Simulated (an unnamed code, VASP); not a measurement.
# AlAs: VASP beside the unnamed code, part 3 of 3

Wanted: the spread between two codes on one cell, functional and k mesh. Of the first pair: The structure shown is the start of the unnamed-code relaxation below; VASP solves that cell, so the two are compared at the walk's first step.

VASP 6.6.1 and the unnamed code.

So far. Step 4 (Comparison): The forces differ by 8.9 meV/Å r.m.s., which is 1.5 % of the r.m.s. force of 0.591 eV/Å (both taken over all components). Where the cell holds vacuum, a pressure given here is an average over it and none of the material. Step 5 (unnamed code: relaxation, PBEsol): This is the run of step 2 again, met here at its other cell.

## 7. Side by side

What differs besides the data sets and the points named for the pairs above, as far as they apply: the data sets hold 198 valence electrons in the unnamed code (on its PAW soft_1 files) and 88 in VASP. Total energies have different zeros and are not compared.

Both answers:

| quantity | unnamed code | VASP | difference |
| --- | --- | --- | --- |
| gap on the k mesh (eV) | 0.862 | 0.851 | +0.012 |

Forces on 8 of the 22 atoms, those with the largest forces and the largest differences (eV/Å; atoms numbered as in POSCAR):

| atom | unnamed code x, y, z | VASP x, y, z |
| --- | --- | --- |
| As1 | 0.000, -0.003, 0.001 | 0.000, 0.013, 0.045 |
| As4 | 0.000, 0.023, -0.043 | 0.000, 0.022, -0.042 |
| As8 | 0.000, 0.023, 0.043 | 0.000, 0.022, 0.042 |
| As10 | 0.000, 0.000, -0.005 | 0.000, -0.011, -0.007 |
| As11 | 0.000, -0.003, -0.001 | 0.000, 0.013, -0.045 |
| Al15 | 0.000, -0.017, 0.103 | 0.000, -0.019, 0.103 |
| Al19 | 0.000, -0.017, -0.103 | 0.000, -0.019, -0.103 |
| Al22 | 0.000, -0.005, 0.005 | 0.000, -0.013, 0.007 |

The forces differ by 8.7 meV/Å r.m.s., which is 39.2 % of the r.m.s. force of 0.022 eV/Å (both taken over all components). A gap on the mesh is an upper bound, since the band edges may lie between its points. Where the cell holds vacuum, a pressure given here is an average over it and none of the material.

## 8. VASP: single point, PBEsol, pair 3

With cell and atoms fixed, the geometry can't cause a difference; cores, projectors, grids and the points listed under the comparison can.

Input file INCAR:

```
SYSTEM = AlAs
PREC = Accurate
ENCUT = 400
EDIFF = 1E-06
NELM = 120
ISMEAR = -1
SIGMA = 0.02
LREAL = .FALSE.
ALGO = Normal
GGA = PS
NBANDS = 66
LORBIT = 11
LWAVE = .FALSE.
LCHARG = .FALSE.
ISIF = 2
LASPH = .TRUE.
GGA_COMPAT = .FALSE.
EFERMI = MIDGAP
KPAR = 4
```

Input file POSCAR:

```
AlAs
1.0
    4.0029314883      0.0000000000      0.0000000000
    0.0000000000      5.6610000000      0.0000000000
    0.0000000000      0.0000000000     34.3146574415
As Al
11 11
Direct
    0.5000000000      0.2828580086      0.7990491363
    0.0000000000      0.7472848261      0.7332132242
    0.5000000000      0.2549017744      0.6759524828
    0.0000000000      0.7500000000      0.6166536920
    0.5000000000      0.2500000000      0.5583268460
    0.0000000000      0.7500000000      0.5000000000
    0.5000000000      0.2500000000      0.4416731540
    0.0000000000      0.7500000000      0.3833463080
    0.5000000000      0.2549017744      0.3240475172
    0.0000000000      0.7472848261      0.2667867758
    0.5000000000      0.2828580086      0.2009508637
    0.0000000000      0.0788940372      0.7778094763
    0.5000000000      0.4953069086      0.7364919978
    0.0000000000      0.0015064187      0.6747421137
    0.5000000000      0.5000000000      0.6166536920
    0.0000000000      0.0000000000      0.5583268460
    0.5000000000      0.5000000000      0.5000000000
    0.0000000000      0.0000000000      0.4416731540
    0.5000000000      0.5000000000      0.3833463080
    0.0000000000      0.0015064187      0.3252578863
    0.5000000000      0.4953069086      0.2635080022
    0.0000000000      0.0788940372      0.2221905237
```

Input file KPOINTS:

```
Automatic mesh
0
Gamma
8 6 1
0 0 0
```

Potentials, in the order of the species: As and Al (PBE family, release 64).

Run with:

```
$ mpirun -np 4 vasp_std
```

Numbers of over 12 decimals in the logs are rounded to 6 here.

What it wrote:

```text
[... set-up lines as in an earlier step ...]
 entering main loop
       N       E                     dE             d eps       ncg     rms          rms(c)
DAV:   1     0.327508667865E+03    0.32751E+03   -0.26054E+04  2648   0.834E+02
DAV:   2    -0.692746125523E+02   -0.39678E+03   -0.37807E+03  3472   0.157E+02
DAV:   3    -0.109979233882E+03   -0.40705E+02   -0.40213E+02  3216   0.509E+01
DAV:   4    -0.111758729491E+03   -0.17795E+01   -0.17752E+01  3480   0.119E+01
[...]
DAV:  22    -0.108412295761E+03   -0.13463E-05   -0.39923E-08  2184   0.488E-04    0.185E-04
DAV:  23    -0.108412296903E+03   -0.11415E-05   -0.45435E-08  1946   0.345E-04    0.106E-04
DAV:  24    -0.108412296971E+03   -0.68148E-07   -0.59526E-09  1886   0.160E-04
   1 F= -.10841230E+03 E0= -.10841230E+03  d E =-.246308E-10
```

Hardware: 4 MPI ranks of AMD EPYC 7R43 (Zen 3), shared host.

From OUTCAR (step 8):

```text
  Total       -0.3935265      0.6817847      1.3348295      0.0000000      0.0000000      0.0000000
  in kB       -0.8108370      1.4047753      2.7503337      0.0000000      0.0000000      0.0000000
  external PRESSURE =       1.1147573 kB  Pullay stress =       0.0000000 kB

 POSITION                                       TOTAL-FORCE (eV/Angst)
 -----------------------------------------------------------------------------------
      2.00147      1.60126     27.41910        -0.000000      0.014980      0.048455
      0.00000      4.23038     25.15996        -0.000000     -0.009294      0.006495
      2.00147      1.44300     23.19508        -0.000000     -0.002473     -0.004091
      0.00000      4.24575     21.16026         0.000000      0.023546     -0.042504
      2.00147      1.41525     19.15879         0.000000     -0.000747      0.006629
      0.00000      4.24575     17.15733        -0.000000      0.001111     -0.000000
      2.00147      1.41525     15.15586         0.000000     -0.000747     -0.006629
      0.00000      4.24575     13.15440        -0.000000      0.023546      0.042504
      2.00147      1.44300     11.11958        -0.000000     -0.002473      0.004091
      0.00000      4.23038      9.15470        -0.000000     -0.009294     -0.006495
      2.00147      1.60126      6.89556        -0.000000      0.014980     -0.048455
      0.00000      0.44662     26.69027        -0.000000     -0.015319     -0.008021
      2.00147      2.80393     25.27247         0.000000      0.007730      0.003452
      0.00000      0.00853     23.15354        -0.000000      0.003003     -0.007122
[...]
-----------------------------------------------------------------------------------
    total drift:                                0.000000      0.000286      0.000001

  FREE ENERGIE OF THE ION-ELECTRON SYSTEM (eV)
  ---------------------------------------------------
  free  energy   TOTEN  =      -108.4122969707 eV

  energy  without entropy=     -108.4122969706  energy(sigma->0) =     -108.41229697

[... 1 part as in an earlier step ...]

[... 2 further parts left out ...]
[key lines of the parts left out:]
E-fermi :   0.9583
```

## 9. The unnamed code: single point, PBEsol, pair 3

The same cell, functional, mesh and smearing now go to the unnamed code, which takes its cutoff from its data sets.

The cell is taken from a series of runs on this material, whose earlier steps may have relaxed, scaled, displaced or heated it; both programs get it as it stands.

Input file input.yaml:

```yaml
crystal:
  lattice:
    - [4.0029314883, 0.0, 0.0]
    - [0.0, 5.661, 0.0]
    - [0.0, 0.0, 34.3146574415]
  atoms:
    - { symbol: As, position: [0.5, 0.2828580086, 0.7990491363] }
    - { symbol: Al, position: [0.0, 0.0788940372, 0.7778094763] }
    - { symbol: Al, position: [0.5, 0.4953069086, 0.7364919978] }
    - { symbol: As, position: [0.0, 0.7472848261, 0.7332132242] }
    - { symbol: Al, position: [0.0, 0.0015064187, 0.6747421137] }
    - { symbol: As, position: [0.5, 0.2549017744, 0.6759524828] }
    - { symbol: Al, position: [0.5, 0.5, 0.616653692] }
    - { symbol: As, position: [0.0, 0.75, 0.616653692] }
    - { symbol: Al, position: [0.0, 0.0, 0.558326846] }
    - { symbol: As, position: [0.5, 0.25, 0.558326846] }
    - { symbol: Al, position: [0.5, 0.5, 0.5] }
    - { symbol: As, position: [0.0, 0.75, 0.5] }
    - { symbol: Al, position: [0.0, 0.0, 0.441673154] }
    - { symbol: As, position: [0.5, 0.25, 0.441673154] }
    - { symbol: Al, position: [0.5, 0.5, 0.383346308] }
    - { symbol: As, position: [0.0, 0.75, 0.383346308] }
    - { symbol: Al, position: [0.0, 0.0015064187, 0.3252578863] }
    - { symbol: As, position: [0.5, 0.2549017744, 0.3240475172] }
    - { symbol: Al, position: [0.5, 0.4953069086, 0.2635080022] }
    - { symbol: As, position: [0.0, 0.7472848261, 0.2667867758] }
    - { symbol: Al, position: [0.0, 0.0788940372, 0.2221905237] }
    - { symbol: As, position: [0.5, 0.2828580086, 0.2009508637] }
kpoints:
  mp_grid: { grid: [8, 6, 1] }
scf:
  occupations: { method: fermi_dirac, width: 0.02 }
  n_extra_bands: 28
hamiltonian:
  xc: pbesol
  pseudopotentials: { kind: paw, paw: { folder: soft_1 }, xc_functional: pbe }
output:
  forces: true
  write_potential: true
  volumetric_format: []
  dos:
    projected:
      site_lists:
        layer_1: [1, 0]
        layer_2: [2, 3]
        layer_3: [4, 5]
        middle: [10, 11]
        other_layers: [6, 7, 8, 9, 12, 13, 14, 15, 16, 17, 18, 19, 20, 21]
    de: 0.05
    e_range: [-30, 12]
    method: { smearing: { sigma: 0.12, scheme: gaussian } }
  eigenstates:
    kpoints:
      - [0.5, 0.0, 0.0]
      - [0.45, 0.0, 0.0]
      - [0.4, 0.0, 0.0]
      - [0.35, 0.0, 0.0]
      - [0.3, 0.0, 0.0]
      - [0.25, 0.0, 0.0]
      - [0.2, 0.0, 0.0]
      - [0.15, 0.0, 0.0]
      - [0.1, 0.0, 0.0]
      - [0.05, 0.0, 0.0]
      - [0.0, 0.0, 0.0]
      - [0.0, 0.0625, 0.0]
      - [0.0, 0.125, 0.0]
      - [0.0, 0.1875, 0.0]
      - [0.0, 0.25, 0.0]
      - [0.0, 0.3125, 0.0]
      - [0.0, 0.375, 0.0]
      - [0.0, 0.4375, 0.0]
      - [0.0, 0.5, 0.0]
      - [0.05, 0.5, 0.0]
      - [0.1, 0.5, 0.0]
      - [0.15, 0.5, 0.0]
      - [0.2, 0.5, 0.0]
      - [0.25, 0.5, 0.0]
      - [0.3, 0.5, 0.0]
      - [0.35, 0.5, 0.0]
      - [0.4, 0.5, 0.0]
      - [0.45, 0.5, 0.0]
      - [0.5, 0.5, 0.0]
      - [0.5, 0.4375, 0.0]
      - [0.5, 0.375, 0.0]
      - [0.5, 0.3125, 0.0]
      - [0.5, 0.25, 0.0]
      - [0.5, 0.1875, 0.0]
      - [0.5, 0.125, 0.0]
      - [0.5, 0.0625, 0.0]
    e_range: [-8.0, 6.0]
    unfold:
      supercell_matrix: [[1, 0, 0], [0, 1, 0], [0, 0, 1]]
      layers:
        axis: 3
        edges: [0.084382, 0.295417, 0.407171, 0.592829, 0.70622, 0.915616]
```

Run with:

```
$ dft run input.yaml --threads 4 --pin off --max-ram 11264MiB --backend cpu --events-out ev --progress --plain --runs-dir out
```

What it wrote:

```text
[...]
Crystal: 22 atoms, lattice volume = 777.591 Å³
Basis set: ecut = 420 eV, 15301 PW (Γ), exchange–correlation on 54×80×480 points (8 copies of the dense FFT grid, shifted against one another)
Bands: 127, of which v1, the nominal top of the filled ones, is band 99 counted from 1 (98 counted from 0)
Symmetry: 4 space group operations
[...]
k-points: 20 of 48 (time reversal used)
[...]
max |Σ_I F_I| component: 4.52e-6 eV/Å
--- Band table (eV; the first three rows and the last of 20) ---
  k-point 0: bands = [... 95 lower, 1.8161, 1.8368, 1.9284, 1.9512, 3.3754, 3.5961, 3.8040, 3.9788, ... 24 higher]
  k-point 1: bands = [... 95 lower, 1.6845, 1.7263, 1.7293, 1.7603, 3.5151, 3.7276, 4.0120, 4.3048, ... 24 higher]
  k-point 2: bands = [... 95 lower, 1.3409, 1.3451, 1.5136, 1.5376, 3.8588, 3.9879, 4.2892, 4.3210, ... 24 higher]
  k-point 19: bands = [... 95 lower, 1.0129, 1.1015, 1.3989, 1.4585, 3.7220, 3.9200, 4.3152, 4.7620, ... 24 higher]
[key lines of the parts left out:]
SCF converged after 11 iterations
Free energy (F): -58720.654807 eV
Fermi energy:    2.385633 eV
```

The job ended after 2.4 min (4 threads of Intel Xeon 6975P-C (Granite Rapids), shared host; peak memory 4 GiB).

## 10. Comparison

What differs besides the data sets and the points named for the pairs above, as far as they apply: the data sets hold 198 valence electrons in the unnamed code (on its PAW soft_1 files) and 88 in VASP. Total energies have different zeros and are not compared.

The two programs side by side:

| quantity | unnamed code | VASP | difference |
| --- | --- | --- | --- |
| gap on the k mesh (eV) | 0.864 | 0.852 | +0.012 |

Forces on 8 of the 22 atoms, those with the largest forces and the largest differences (eV/Å; atoms numbered as in POSCAR):

| atom | unnamed code x, y, z | VASP x, y, z |
| --- | --- | --- |
| As1 | 0.000, -0.002, 0.004 | 0.000, 0.015, 0.048 |
| As4 | 0.000, 0.024, -0.043 | 0.000, 0.024, -0.043 |
| As8 | 0.000, 0.024, 0.043 | 0.000, 0.024, 0.043 |
| As10 | 0.000, 0.002, -0.004 | 0.000, -0.009, -0.006 |
| As11 | 0.000, -0.002, -0.004 | 0.000, 0.015, -0.048 |
| Al15 | 0.000, -0.018, 0.103 | 0.000, -0.020, 0.103 |
| Al19 | 0.000, -0.018, -0.103 | 0.000, -0.020, -0.103 |
| Al22 | 0.000, -0.008, 0.006 | 0.000, -0.015, 0.008 |

The forces differ by 8.7 meV/Å r.m.s., which is 38.8 % of the r.m.s. force of 0.023 eV/Å (both taken over all components). A gap on the mesh is an upper bound, since the band edges may lie between its points. Where the cell holds vacuum, a pressure given here is an average over it and none of the material.

## 11. Outcome

| Quantity | Value |
| --- | --- |
| r.m.s. force difference (single point, PBEsol, start cell, pair 1) | 1.5 % of the r.m.s. force |
| difference in gap on the k mesh (single point, PBEsol, relaxed atoms in a fixed cell, pair 2) | 0.012 eV |
| r.m.s. force difference (single point, PBEsol, relaxed atoms in a fixed cell, pair 2) | 8.7 meV/Å |
| difference in gap on the k mesh (single point, PBEsol, pair 3) | 0.012 eV |
| r.m.s. force difference (single point, PBEsol, pair 3) | 8.7 meV/Å |

In words: The r.m.s. force difference is 8.7 meV/Å (single point, PBEsol, relaxed atoms in a fixed cell, pair 2), within the 12 meV/Å picked in this series as the mark of a large difference. The data sets hold unlike numbers of valence electrons (198 in the unnamed code and 88 in VASP), so part of the differences may come from the potentials. Pairs 2 and 3 hold one cell, so they aren't independent. How closely two codes agree says nothing of how well the functional describes the real material.

[Lines on the potential files, build, host, timing and source positions are cut from VASP's logs without a mark.]

[Logs are printed without paths, hosts, clocks, repeated set-up lines and the standing remarks that a program may print on its own settings, such as how far it seeks lower states.]

[Hosts, paths, dates, database ids (printed as entryN), source tags and the programs' standing remarks are cut or masked in the printed files.]

[VASP runs that did not converge can be left out without a line of their own.]
